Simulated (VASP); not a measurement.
## CaS (distorted rocksalt): a r²SCAN single-point calculation in VASP

INCAR

```
PREC = Accurate
LASPH = .TRUE.
ALGO = Normal
NELM = 120
ENCUT = 520
METAGGA = R2SCAN
LWAVE = .FALSE.
LCHARG = .FALSE.
NSW = 0
ISMEAR = -1
ISIF = 2
IBRION = -1
NBANDS = 15
LREAL = .FALSE.
EDIFF = 1E-7
SIGMA = 0.02
```

KPOINTS

```
KPOINTS created by Atomic Simulation Environment
0
Gamma
6 6 6
0 0 0
```

POSCAR

```
Ca S
 1.0000000000000000
    -0.0862000000000000    2.8431000000000002    2.8102999999999998
     2.7574999999999998   -0.0876000000000000    2.8117000000000001
     2.7164999999999999    2.8033999999999999   -0.0466000000000000
 Ca  S
   1   1
Cartesian
  2.5821698600000000  5.5364168899999999  2.7650425200000002
  2.6578319499999998  2.7636664000000000  2.6540915099999998
```

VASP ran with the recommended PBE PAW datasets (16 valence electrons in the cell).

OSZICAR

```
N       E                     dE             d eps       ncg     rms          rms(c)
DAV:   1     0.998175916643E+02    0.99818E+02   -0.75732E+03  3360   0.102E+03
DAV:   2    -0.177504711741E+02   -0.11757E+03   -0.11140E+03  4060   0.269E+02
DAV:   3    -0.228365101055E+02   -0.50860E+01   -0.50170E+01  4824   0.515E+01
DAV:   4    -0.231644458345E+02   -0.32794E+00   -0.32761E+00  4634   0.111E+01
DAV:   5    -0.231668852444E+02   -0.24394E-02   -0.24393E-02  4680   0.109E+00    0.488E+00
DAV:   6    -0.198531713655E+02    0.33137E+01   -0.15720E+00  4979   0.109E+01    0.443E+00
DAV:   7    -0.198632757702E+02   -0.10104E-01   -0.32612E-01  4102   0.348E+00    0.176E+00
DAV:   8    -0.198622277399E+02    0.10480E-02   -0.26201E-02  3850   0.112E+00    0.899E-01
DAV:   9    -0.198632557181E+02   -0.10280E-02   -0.58347E-03  4081   0.748E-01    0.255E-01
DAV:  10    -0.198632739578E+02   -0.18240E-04   -0.20757E-04  4619   0.135E-01    0.679E-02
DAV:  11    -0.198632959046E+02   -0.21947E-04   -0.13983E-04  3724   0.839E-02    0.446E-02
DAV:  12    -0.198632985407E+02   -0.26361E-05   -0.99169E-06  4725   0.254E-02    0.888E-03
DAV:  13    -0.198632984629E+02    0.77800E-07   -0.78959E-07  4271   0.717E-03
   1 F= -.19863298E+02 E0= -.19863298E+02  d E =-.288389E-13
```

From OUTCAR

```
k-points           NKPTS =    112   k-points in BZ     NKDIM =    112   number of bands    NBANDS=     15

   NELECT =      16.0000    total number of electrons

   dimension x,y,z NGX =    30 NGY =   30 NGZ =   30
   dimension x,y,z NGXF=    60 NGYF=   60 NGZF=   60

  energy-cutoff  :      520.00
  volume of cell :       45.15
      direct lattice vectors                 reciprocal lattice vectors
    -0.086200000  2.843100000  2.810300000    -0.174477100  0.172002092  0.176472592
     2.757500000 -0.087600000  2.811700000     0.177414771 -0.168983062  0.176397145
     2.716500000  2.803400000 -0.046600000     0.182491752  0.176991487 -0.173459669

 k-points in reciprocal lattice and weights: KPOINTS created by Atomic Simulation Env
   0.00000000  0.00000000  0.00000000       0.005
   0.16666667  0.00000000 -0.00000000       0.009
   0.33333333  0.00000000  0.00000000       0.009
   0.50000000  0.00000000 -0.00000000       0.005
   0.00000000  0.16666667  0.00000000       0.009
   0.16666667  0.16666667 -0.00000000       0.009
   0.33333333  0.16666667 -0.00000000       0.009
   0.50000000  0.16666667  0.00000000       0.009
   ...

 E-fermi :   3.2627

 k-point     1 :       0.0000    0.0000    0.0000
  band No.  band energies     occupation
      1     -37.9745      2.00000
      2     -18.0879      2.00000
      3     -18.0857      2.00000
      4     -18.0732      2.00000
      5      -9.2224      2.00000
      6       2.4825      2.00000
      7       2.5685      2.00000
      8       2.7453      2.00000
      9       7.1637      0.00000
     10       7.2451      0.00000
     11       7.5636      0.00000
     12       7.7473      0.00000
     13       8.0695      0.00000
     14       8.1947      0.00000
     15      14.1446      0.00000

 k-point     2 :       0.1667    0.0000   -0.0000
  band No.  band energies     occupation
      1     -37.9716      2.00000
      2     -18.1284      2.00000
      3     -18.0902      2.00000
      4     -18.0826      2.00000
      5      -9.0261      2.00000
      6       1.4898      2.00000
      7       2.2409      2.00000
      8       2.4066      2.00000
      9       7.2548      0.00000
     10       7.6632      0.00000
     11       7.9164      0.00000
     12       8.5737      0.00000
     13       8.9039      0.00000
     14       9.0929      0.00000
     15      14.2301      0.00000

 k-point     3 :       0.3333    0.0000    0.0000
  band No.  band energies     occupation
      1     -37.9656      2.00000
      2     -18.2217      2.00000
      3     -18.0976      2.00000
      4     -18.0879      2.00000
      5      -8.6017      2.00000
      6       0.0561      2.00000
      7       1.6943      2.00000
      8       1.8711      2.00000
      9       7.7010      0.00000
     10       8.5721      0.00000
     11       8.8211      0.00000
     12      10.0063      0.00000
     13      10.4007      0.00000
     14      10.5038      0.00000
     15      13.5835      0.00000

 k-point     4 :       0.5000    0.0000   -0.0000
  band No.  band energies     occupation
      1     -37.9627      2.00000
      2     -18.2672      2.00000
      3     -18.1013      2.00000
      4     -18.0902      2.00000
      5      -8.3684      2.00000
      6      -0.5537      2.00000
      7       1.4662      2.00000
      8       1.6469      2.00000
      9       8.3831      0.00000
     10       9.2324      0.00000
     11       9.4877      0.00000
     12       9.5780      0.00000
     13      11.3121      0.00000
     14      11.5134      0.00000
     15      12.4243      0.00000

 k-point     5 :       0.0000    0.1667    0.0000
  band No.  band energies     occupation
      1     -37.9716      2.00000
      2     -18.1292      2.00000
      3     -18.0918      2.00000
      4     -18.0796      2.00000
      5      -9.0267      2.00000
      6       1.5048      2.00000
      7       2.2089      2.00000
      8       2.3987      2.00000
      9       7.3367      0.00000
     10       7.6511      0.00000
     11       7.9363      0.00000
     12       8.5824      0.00000
     13       8.8019      0.00000
     14       9.1270      0.00000
     15      14.1666      0.00000

 k-point     6 :       0.1667    0.1667   -0.0000
  band No.  band energies     occupation
      1     -37.9703      2.00000
      2     -18.1312      2.00000
      3     -18.0989      2.00000
      4     -18.0882      2.00000
      5      -8.9814      2.00000
      6       1.2986      2.00000
      7       2.1649      2.00000
      8       2.4482      2.00000
      9       6.6975      0.00000
     10       7.9927      0.00000
     11       8.2137      0.00000
     12       8.4377      0.00000
     13       8.5677      0.00000
     14      10.2568      0.00000
     15      14.6947      0.00000

 k-point     7 :       0.3333    0.1667   -0.0000
  band No.  band energies     occupation
      1     -37.9652      2.00000
      2     -18.1949      2.00000
      3     -18.1078      2.00000
      4     -18.0996      2.00000
      5      -8.6850      2.00000
      6       0.4010      2.00000
      7       1.6603      2.00000
      8       2.0818      2.00000
      9       6.7771      0.00000
     10       8.6346      0.00000
     11       8.9092      0.00000
     12       9.5271      0.00000
     13       9.5744      0.00000
     14      11.5077      0.00000
     15      13.2099      0.00000

 k-point     8 :       0.5000    0.1667    0.0000
  band No.  band energies     occupation
      1     -37.9614      2.00000
      2     -18.2441      2.00000
      3     -18.1150      2.00000
      4     -18.1084      2.00000
      5      -8.4170      2.00000
      6      -0.2160      2.00000
      7       1.2418      2.00000
      8       1.7233      2.00000
      9       7.6593      0.00000
     10       9.3123      0.00000
     11       9.6613      0.00000
     12       9.8382      0.00000
     13      10.4731      0.00000
     14      11.6046      0.00000
     15      12.2884      0.00000

 k-point     9 :      -0.3333    0.1667    0.0000
  band No.  band energies     occupation
      1     -37.9627      2.00000
      2     -18.2252      2.00000
      3     -18.1258      2.00000
      4     -18.0998      2.00000
      5      -8.4679      2.00000
      6      -0.0851      2.00000
      7       1.3300      2.00000
      8       1.6812      2.00000
      9       8.0752      0.00000
     10       8.9412      0.00000
     11       9.0847      0.00000
     12       9.8068      0.00000
     13      10.4166      0.00000
     14      11.5551      0.00000
     15      13.1071      0.00000

 k-point    10 :      -0.1667    0.1667    0.0000
  band No.  band energies     occupation
      1     -37.9678      2.00000
      2     -18.1637      2.00000
      3     -18.1148      2.00000
      4     -18.0894      2.00000
      5      -8.7804      2.00000
      6       0.6894      2.00000
      7       1.8491      2.00000
      8       1.9882      2.00000
      9       7.5097      0.00000
     10       8.1330      0.00000
     11       8.6206      0.00000
     12       8.7832      0.00000
     13      10.0260      0.00000
     14      10.4767      0.00000
     15      13.7895      0.00000

 k-point    11 :       0.0000    0.3333    0.0000
  band No.  band energies     occupation
      1     -37.9656      2.00000
      2     -18.2223      2.00000
      3     -18.1000      2.00000
      4     -18.0832      2.00000
      5      -8.6035      2.00000
      6       0.0580      2.00000
      7       1.6575      2.00000
      8       1.8598      2.00000
      9       7.7995      0.00000
     10       8.5876      0.00000
     11       8.8307      0.00000
     12       9.9914      0.00000
     13      10.3550      0.00000
     14      10.5358      0.00000
     15      13.6058      0.00000

 k-point    12 :       0.1667    0.3333    0.0000
  band No.  band energies     occupation
      1     -37.9652      2.00000
      2     -18.1959      2.00000
      3     -18.1095      2.00000
      4     -18.0958      2.00000
      5      -8.6861      2.00000
      6       0.3971      2.00000
      7       1.6406      2.00000
      8       2.0774      2.00000
      9       6.7868      0.00000
     10       8.7565      0.00000
     11       8.9021      0.00000
     12       9.3868      0.00000
     13       9.6482      0.00000
     14      11.5714      0.00000
     15      13.0865      0.00000

 k-point    13 :       0.3333    0.3333    0.0000
  band No.  band energies     occupation
      1     -37.9619      2.00000
      2     -18.2001      2.00000
      3     -18.1221      2.00000
      4     -18.1182      2.00000
      5      -8.6397      2.00000
      6       0.3185      2.00000
      7       1.7662      2.00000
      8       2.0960      2.00000
      9       5.8045      0.00000
     10       8.6070      0.00000
     11       9.1981      0.00000
     12       9.8209      0.00000
     13       9.9043      0.00000
     14      11.4747      0.00000
     15      13.5107      0.00000

 ...

  Total        1.0985896      0.1992090      0.8094880      0.4417556      0.2111318      0.1599226
  in kB       38.9812193      7.0685261     28.7230363     15.6747997      7.4915842      5.6745269
  external PRESSURE =      24.9242606 kB  Pullay stress =       0.0000000 kB

 POSITION                                       TOTAL-FORCE (eV/Angst)
 -----------------------------------------------------------------------------------
      2.58217      5.53642      2.76504         0.053667      0.292557     -0.530990
      2.65783      2.76367      2.65409        -0.053667     -0.292557      0.530990
 -----------------------------------------------------------------------------------
    total drift:                                0.000534      0.000667     -0.001249

  FREE ENERGIE OF THE ION-ELECTRON SYSTEM (eV)
  ---------------------------------------------------
  free  energy   TOTEN  =       -19.8632984629 eV

  energy  without entropy=      -19.8632984629  energy(sigma->0) =      -19.86329846
```

```yaml
gap_between_bands_v_and_c_on_the_k_mesh: 2.70 eV
least_direct_gap_on_the_k_mesh: 3.45 eV
pressure: 2.5 GPa
largest_force: 0.61 eV/Å
```

Band v is the last that the valence electrons fill when counted band by band, and c is the next.
